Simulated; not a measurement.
Relaxed sheet of LaP:

```xyz
2
Lattice="4.0969 0.0000 0.0000 0.0000 4.0969 0.0000 0.0000 0.0000 28.0000" Properties=species:S:1:pos:R:3 pbc="T T F"
La    0.0000    0.0000   13.9998
P     2.0484    2.0484   14.0002
```

Theory: DFT PBE+D3(BJ), scalar-relativistic, plane waves, PAW. Settings: cutoff 420 eV, Γ-centred mesh 10×10×1 on the computed 2-atom cell, Gaussian smearing of 0.01 eV; no spin polarisation. No periodic images along c.

Atoms relax at each strain; gaps are the least on the k mesh and, where one was run, the band path; stress is positive in compression; a small gap beside an unstrained semimetal counts as not resolved, since a crossing can lie between the k points. Unstrained, the gap is 0.08 eV and the thickness 0.000 Å.

(1) How does it respond to strain along x (y held)?

Spin-orbit coupling is left out, which matters for the bands of heavy elements. Empty f levels come out too low without a Hubbard U and can form the conduction band's edge or flat bands above it. The sheet is a generated trial structure of the square type, which may not exist. Gaps are read on the k points sampled, so a band crossing between them can be missed.

Answers

(1) 
```tsv
strain (%)	ΔE (meV/cell)	σxx (N/m)	σyy (N/m)	gap
-2	13.5	1.25	0.70	not resolved
+2	13.7	-1.29	-0.61	not resolved
+5	82.3	-3.04	-1.34	not resolved
```

The stresses at ±2 % give C11 = 64 N/m along the strain and C12 = 33 N/m across it. The energy's curvature, (ΔE₊ + ΔE₋)/(ε²·A) with A = 16.78 Å², gives 65 N/m for C11.

Wall time of the runs with 2 atoms in the input, where recorded: PBE+D3(BJ) relaxation (3 runs), 10 to 12 s each; PBE+D3(BJ) cell relaxation, 40 s. They ran on 2 threads of Arm Neoverse V2. Launch command: `dft run input.yaml --threads 2 --pin off --max-ram 5632MiB --backend cpu --events-out ev --progress --plain --runs-dir out`. Each time covers all that its run computed. The hosts were shared with other jobs. The program was a development build.
